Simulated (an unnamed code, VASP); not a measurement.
ZnO in VASP and in the unnamed code

```
Zn O
1.0
     3.44418    0.00000    0.00000
    -1.72209    2.98275    0.00000
     0.00000    0.00000    4.61775
Zn O
2 2
Direct
  0.33333 0.66667 0.25000
  0.66667 0.33333 0.75000
  0.66667 0.33333 0.25000
  0.33333 0.66667 0.75000
```

Alike in both runs: functional PBE; k mesh 9 × 9 × 6; occupations gaussian, width 0.02 eV; no spin polarisation.

The unnamed code relaxed the structure, and its values are those at the end. VASP's run is a single point on that final structure, the one shown.

```csv
,VASP,unnamed code
version,VASP 6.6.1,unnamed code
potentials or method,"VASP PAW PBE potentials, release 64 (Zn, O)","scalar-relativistic, plane waves, PAW"
plane-wave cutoff (eV),520,420
valence electrons in the cell,36,36
```

The unnamed code gave:

| Item | Value |
| --- | --- |
| gap on the k mesh at the Fermi level (eV) | 0.95 |
| least direct gap on the mesh (eV) | 0.95 |
| pressure (GPa) | 0.0 |

Q: Estimate VASP's values.

A: gap on the k mesh at the Fermi level (eV): 0.93; least direct gap on the mesh (eV): 0.93; pressure (GPa): 1.1.

PBE gaps usually lie below the measured ones, often by a third to a half.

Cost of the runs:

|  | VASP | unnamed code |
| --- | --- | --- |
| wall time | not given | 10 s |
| run on | 1 core | 1 thread |
| processor | Intel Xeon Platinum 8488C (Sapphire Rapids) | Arm Neoverse V1 |
| launch command | `mpirun -np 1 vasp_std > vasp.out` | `dft run input.yaml --threads 1 --pin off --max-ram 2048MiB --backend cpu --events-out ev --progress --plain --runs-dir out` |

Each run was timed once on a shared host, so it is rough. The unnamed code's time covers its whole relaxation, of 4 steps. The unnamed code was a development build. These times show the scale of the cost.
